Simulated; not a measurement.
Method: DFT PBE, scalar-relativistic, plane waves, PAW. Settings: cutoff 420 eV, Γ-centred meshes spaced at most about 0.3 Å⁻¹ (2π included), Gaussian smearing. No spin polarisation.

All energies are static (0 K, no zero-point motion).

Two relaxed structures of Te2Pb3Se:

A.

```
CELL_PARAMETERS angstrom
4.55381 0.00000 0.00000
0.00000 13.67176 0.00000
0.00000 0.00000 6.52060
ATOMIC_POSITIONS crystal
Te 0.00000 0.17102 0.25088
Te 0.00000 0.82898 0.25088
Te 0.50000 0.32898 0.74913
Te 0.50000 0.67102 0.74913
Pb 0.00000 0.15711 0.75128
Pb 0.00000 0.50000 0.77854
Pb 0.00000 0.84289 0.75128
Pb 0.50000 0.00000 0.22146
Pb 0.50000 0.34289 0.24871
Pb 0.50000 0.65711 0.24871
Se 0.00000 0.50000 0.23663
Se 0.50000 0.00000 0.76337
```

B.

```
CELL_PARAMETERS angstrom
-2.28673 2.28673 9.67105
2.28673 -2.28673 9.67105
2.28673 2.28673 -9.67105
ATOMIC_POSITIONS crystal
Te 0.83177 0.83177 0.00000
Te 0.16823 0.16823 0.00000
Pb 0.66027 0.66027 0.00000
Pb 0.33973 0.33973 0.00000
Pb 0.00000 0.00000 0.00000
Se 0.50000 0.50000 0.00000
```

Question: Which is lower in energy, and by how much?

Answer: A is lower, by 6 meV/atom. A has Te and Se ordered on rock salt sites, space group Pmmn (No. 59), 33.8 Å³/atom and a gap of 0.71 eV on its mesh; B has Te and Se ordered on rock salt sites, space group I4/mmm (No. 139), 33.7 Å³/atom and a gap of 0.52 eV. Counting Se or Te atoms around Pb (for each partner element, those within 1.25 times its shortest distance or 1.15 times the sum of covalent radii, where it is the nearest in units of that sum or under 1.3; a plus sign parts groups by distance over the sum of covalent radii; a slash parts the counts of unlike sites), A has Pb 5+1/6 and B has Pb 6. In A, around Te lie 6 Pb at 3.26–3.27 Å; Pb on a site of symmetry m has 2 Se at 3.13 Å and 4 Te at 3.26–3.27 Å; around Se lie 5 Pb at 2.99–3.13 Å and 1 Pb at 3.53 Å; 1 more site not described. In B, Te is surrounded by 6 Pb at 3.24–3.32 Å; Pb on a site of symmetry 4mm has 1 Se at 3.10 Å and 5 Te at 3.24–3.32 Å; around Se lie 6 Pb at 3.10–3.23 Å; 1 more site not described. Origin: A, invented, then shaken at random and relaxed again; B, invented. The lowest form computed isn't among them: it has Te and Se ordered on rock salt sites, space group P-3m1 (No. 164), 33.5 Å³/atom and lies 7 meV/atom below the best shown. Checks on A: phonons real on a 1×1×2 q mesh, imaginary between its points (to 23i cm⁻¹, which can come from the interpolation).

These runs have no spin–orbit coupling, which can matter for Pb and Te. Kohn–Sham gaps at this level usually fall short of measured ones. The missing spin–orbit coupling can work the other way here. Cells relaxed within their symmetry can be saddle points. Some candidate types were left out of the draw beforehand, so a known form may be missing.
